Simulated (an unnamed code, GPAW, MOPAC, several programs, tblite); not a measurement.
Many methods on one cell: CdClBr (Janus 2H monolayer)

A free-standing Janus 2H monolayer of CdClBr, relaxed with r2SCAN in the unnamed code, was computed with several methods. In-plane lattice: a = 3.784 Å, b = 3.784 Å, γ = 120.0°; thickness between the outer nuclei 3.34 Å. Cd has 3 Cl at 2.69 Å and 3 Br at 2.81 Å; Cl has 3 Cd at 2.69 Å; Br has 3 Cd at 2.81 Å. Simulation only: spin-unpolarised, and no claim that this is the phase found in nature.

```yaml
crystal:
  lattice:
    - [3.78397, 0.00000, 0.00000]
    - [-1.89199, 3.27702, 0.00000]
    - [0.00000, 0.00000, 30.23949]
  atoms:
    - { symbol: Cd, position: [0.33333, 0.66667, 0.29965] }
    - { symbol: Cl, position: [0.66667, 0.33333, 0.35183] }
    - { symbol: Br, position: [0.66667, 0.33333, 0.24139] }
```
Periodic in the plane only; c spans the vacuum.

Gaps and times are for a single point on this cell. Times are rough, from shared hosts (Arm Neoverse V2), and each method has its own mesh and cell size. PM6 (MOPAC), PM7 (MOPAC), GFN1-xTB (tblite), GFN2-xTB (tblite) treat a cluster of cells at its zone centre, which samples few k points: where these miss a band edge, the gap comes out too large for that reason alone. Gaps from k meshes are read at a limited set of points (mesh, symmetry points, PBE's band edges), so each method's own least gap may be somewhat smaller. xTB and the PM methods were fitted mostly to molecules, and can miss a solid's gap by electronvolts. Minimal bases can be far off for gaps. GLLB-SC's gap includes the derivative discontinuity. d marks a direct gap, i an indirect one (no mark: not told apart).

| method | kind | gap (eV) | atoms computed | processor time |
| --- | --- | --- | --- | --- |
| PM6 (MOPAC) | semi-empirical | 4.20 | 27 | – |
| PM7 (MOPAC) | semi-empirical | 7.12 | 27 | – |
| GFN1-xTB (tblite) | tight binding | 2.97 | 27 | – |
| GFN2-xTB (tblite) | tight binding | 4.87 | 27 | – |
| light PBE (260 eV and a coarse mesh) | light plane-wave | 2.58 d | 3 | 4.4 s |
| PBE/single zeta (GPAW) | small basis | 2.53 d | 3 | – |
| PBE | semilocal | 2.56 d | 3 | 18 s |
| r2SCAN | semilocal | 3.06 d | 3 | 43 s |
| GLLB-SC (GPAW) | model potential | 4.40 | 3 | – |

Against r2SCAN (3.06 eV) and with closed or daggered gaps left aside, the nearest gap at the points sampled is that of GFN1-xTB (tblite) (-0.09 eV) and the farthest that of PM7 (MOPAC) (+4.06 eV). r2SCAN is only a yardstick of convenience: semilocal gaps usually lie below measured ones, which GLLB-SC and hybrids aim to mend.

Spin-orbit coupling is left out.
